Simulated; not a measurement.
Ti started on a Hf site in orthorhombic Pca2_1 HfO2, 96 atoms, charge +1

Computed with an electronic-structure code, DFT, PBEsol, PAW, plane waves.

Command:

```sh
dft run in.yaml --threads 8 --pin off --max-ram 118750MiB --runs-dir r --events-out ev --progress --plain --backend cuda --devices 0,
```

The input less its lattice and atoms (starting moments on atoms near the defect: 1 μB in all):

```yaml
crystal:
  symmetry: { detect: false }
kpoints:
  mp_grid: { grid: [1, 1, 1], shift: [0.25, 0.25, 0.25] }
hamiltonian:
  xc: pbesol
total_charge: 1
magnetization:
  spin_polarized: true
scf:
  occupations: { method: fermi_dirac, width: 0.01 }
relax:
  f_tol: 0.03
  max_steps: 80
  escape_saddle: false
  adjacent_minimum: "off"
output:
  forces: true
  eigenvalues: true
  populations: true
  charged_corrections: { epsilon: 28 }
```

Start:

```
Hf Ti O
1.0
    10.45658    0.00000    0.00000
     0.00000   10.03455    0.00000
     0.00000    0.00000   10.08314
Hf Ti O
31 1 64
Direct
  0.01678 0.12889 0.12777
  0.01660 0.13322 0.62089
  0.01878 0.63484 0.12056
  0.01398 0.63349 0.62462
  0.51498 0.13263 0.12621
  0.51931 0.13142 0.62248
  0.51502 0.63579 0.12301
  0.48336 0.36645 0.37605
  0.48477 0.36614 0.87399
  0.48582 0.86509 0.37346
  0.48486 0.86918 0.87517
  0.98616 0.36607 0.37237
  0.98319 0.36649 0.87466
  0.98256 0.86326 0.36909
  0.98440 0.86474 0.87532
  0.26612 0.36136 0.12401
  0.26690 0.37069 0.62046
  0.26645 0.86344 0.12477
  0.26724 0.86067 0.62182
  0.76280 0.36744 0.12419
  0.76536 0.36811 0.62007
  0.76323 0.86656 0.12507
  0.76432 0.86555 0.62166
  0.23208 0.13291 0.37481
  0.23487 0.13036 0.87327
  0.23329 0.63784 0.37698
  0.23439 0.63209 0.87668
  0.73512 0.13342 0.37157
  0.73373 0.13556 0.87370
  0.73316 0.62790 0.37575
  0.73225 0.63044 0.87198
  0.51380 0.63316 0.62720
  0.18581 0.03787 0.05498
  0.18573 0.03349 0.55288
  0.18907 0.53514 0.05449
  0.18385 0.53079 0.55485
  0.68263 0.03387 0.05440
  0.68739 0.03847 0.55400
  0.68271 0.53773 0.05365
  0.68175 0.53385 0.55344
  0.31359 0.46246 0.30218
  0.31864 0.46463 0.80355
  0.31723 0.96154 0.30185
  0.31763 0.96109 0.80499
  0.81382 0.45987 0.30517
  0.81602 0.46397 0.80429
  0.81791 0.96380 0.30342
  0.81568 0.96606 0.80857
  0.43135 0.46267 0.05553
  0.43424 0.46508 0.55902
  0.43355 0.96549 0.05722
  0.43411 0.96708 0.55264
  0.93386 0.45981 0.05489
  0.93343 0.46359 0.55204
  0.93203 0.96640 0.05496
  0.93738 0.96483 0.55587
  0.06613 0.03748 0.30379
  0.06789 0.03250 0.80553
  0.06811 0.53321 0.31051
  0.06422 0.53498 0.80860
  0.56488 0.03664 0.30576
  0.56734 0.03495 0.80309
  0.56393 0.53669 0.31005
  0.56316 0.53665 0.80426
  0.38455 0.22890 0.24991
  0.38301 0.23112 0.74759
  0.38169 0.73029 0.25084
  0.38382 0.72844 0.75167
  0.88108 0.23058 0.24947
  0.88687 0.22911 0.75103
  0.88047 0.72945 0.25077
  0.88251 0.72436 0.75180
  0.13423 0.26882 0.24886
  0.13570 0.26861 0.74949
  0.13121 0.76639 0.25325
  0.13124 0.76866 0.74855
  0.63338 0.26745 0.25031
  0.63125 0.26959 0.74838
  0.63038 0.76802 0.25088
  0.63348 0.77014 0.75132
  0.11384 0.26772 0.50040
  0.11789 0.26823 0.99868
  0.11753 0.76914 0.49791
  0.11615 0.76732 0.00173
  0.61243 0.26989 0.50089
  0.61666 0.27146 0.00099
  0.61465 0.77143 0.49643
  0.61591 0.76950 0.99800
  0.36659 0.23288 0.50226
  0.36975 0.23047 0.00183
  0.36484 0.72848 0.50136
  0.36825 0.72909 0.99955
  0.86704 0.23063 0.49592
  0.87017 0.22815 0.99853
  0.86724 0.72825 0.50105
  0.86581 0.72692 0.99953
```

Steps:

```
 step  energy less the first (eV)  largest force component (eV/Å)
start                       0.000                           1.948
    1                      -1.012                           0.571
    2                      -1.312                           0.174
    3                      -1.329                           0.125
    4                      -1.333                           0.038
    5                      -1.333                           0.025
```

End:

```xyz
96
Lattice="10.4566 0.0000 0.0000 0.0000 10.0346 0.0000 0.0000 0.0000 10.0831" Properties=species:S:1:pos:R:3 pbc="T T T"
Hf    0.1725    1.3357    1.2541
Hf    0.1689    1.3315    6.2908
Hf    0.1701    6.3551    1.2527
Hf    0.1657    6.3548    6.2917
Hf    5.3918    1.3212    1.2521
Hf    5.3991    1.3399    6.2967
Hf    5.4026    6.3541    1.2462
Hf    5.0675    3.6756    3.7703
Hf    5.0662    3.6731    8.8158
Hf    5.0497    8.6580    3.7892
Hf    5.0684    8.6442    8.7778
Hf   10.2813    3.6651    3.7754
Hf   10.2878    3.6621    8.8225
Hf   10.2806    8.6809    3.7742
Hf   10.2920    8.6755    8.8159
Hf    2.7862    3.6688    1.2531
Hf    2.7753    3.6912    6.3187
Hf    2.7935    8.6818    1.2372
Hf    2.7991    8.6634    6.2796
Hf    8.0078    3.6696    1.2524
Hf    8.0090    3.6746    6.3019
Hf    8.0157    8.6775    1.2524
Hf    7.9931    8.6770    6.3007
Hf    2.4510    1.3473    3.7873
Hf    2.4554    1.3273    8.8153
Hf    2.4459    6.3651    3.7721
Hf    2.4533    6.3498    8.8044
Hf    7.6681    1.3420    3.7735
Hf    7.6735    1.3363    8.8228
Hf    7.6503    6.3527    3.8011
Hf    7.6675    6.3592    8.7974
Ti    5.4283    6.3022    6.3023
O     1.9188    0.3443    0.5462
O     1.9241    0.3464    5.5916
O     1.9195    5.3649    0.5491
O     1.9168    5.3651    5.5917
O     7.1495    0.3452    0.5559
O     7.1355    0.3342    5.5765
O     7.1305    5.3491    0.5124
O     7.1069    5.3853    5.6363
O     3.3154    4.6598    3.0872
O     3.2968    4.6313    8.1458
O     3.3111    9.6821    3.0595
O     3.3176    9.6467    8.1084
O     8.5197    4.6570    3.0845
O     8.5336    4.6542    8.1190
O     8.5381    9.6816    3.0693
O     8.5364    9.6694    8.1156
O     4.5341    4.6603    0.5482
O     4.5676    4.7841    5.6401
O     4.5357    9.6672    0.5298
O     4.5183    9.7040    5.5716
O     9.7587    4.6534    0.5590
O     9.7403    4.6704    5.5851
O     9.7646    9.6688    0.5523
O     9.7555    9.6734    5.5941
O     0.6989    0.3508    3.0776
O     0.6983    0.3439    8.1136
O     0.6898    5.3628    3.0700
O     0.6947    5.3571    8.1036
O     5.9195    0.3396    3.0730
O     5.9309    0.3324    8.0982
O     5.9275    5.3586    3.0492
O     5.9022    5.3778    8.0372
O     4.0153    2.3060    2.5316
O     4.0187    2.2981    7.5713
O     4.0045    7.3171    2.5013
O     4.0581    7.2650    7.4974
O     9.2346    2.3028    2.5221
O     9.2393    2.3016    7.5655
O     9.2296    7.3136    2.5246
O     9.2400    7.3170    7.5606
O     1.3984    2.7022    2.5251
O     1.4027    2.6991    7.5627
O     1.3919    7.7282    2.5173
O     1.4070    7.7139    7.5588
O     6.6143    2.7075    2.5286
O     6.6260    2.7011    7.5717
O     6.6236    7.7248    2.5432
O     6.6212    7.7096    7.5603
O     1.2124    2.7065    5.0479
O     1.2244    2.6972   10.0829
O     1.2066    7.7150    5.0395
O     1.2279    7.7149   10.0773
O     6.4422    2.7178    5.0529
O     6.4448    2.6932    0.0049
O     6.3815    7.6530    5.0899
O     6.4547    7.7179    0.0020
O     3.8344    2.3730    5.0562
O     3.8349    2.3014    0.0051
O     3.8185    7.3345    5.0194
O     3.8446    7.3137   10.0530
O     9.0539    2.3044    5.0463
O     9.0625    2.3011    0.0043
O     9.0397    7.3309    5.0439
O     9.0630    7.3134   10.0777
```

Self-consistency was reached.

Time: 20 s of wall time on one NVIDIA GB300 with 8 processor threads, on a host shared with other runs; peak host memory 2.4 GiB.

(1) How much energy did the relaxation gain, and which atom moved most?

The moment started at 1 μB and ended at 1.0 μB; no other spin state is shown. The one k point has no symmetry partners, which can distort the end along one axis.

Answers

(1) 1.33 eV in 5 steps, from a start with small random displacements; atom 87 (O) moved 0.13 Å, the median atom 0.04 Å (drift of the whole cell removed).
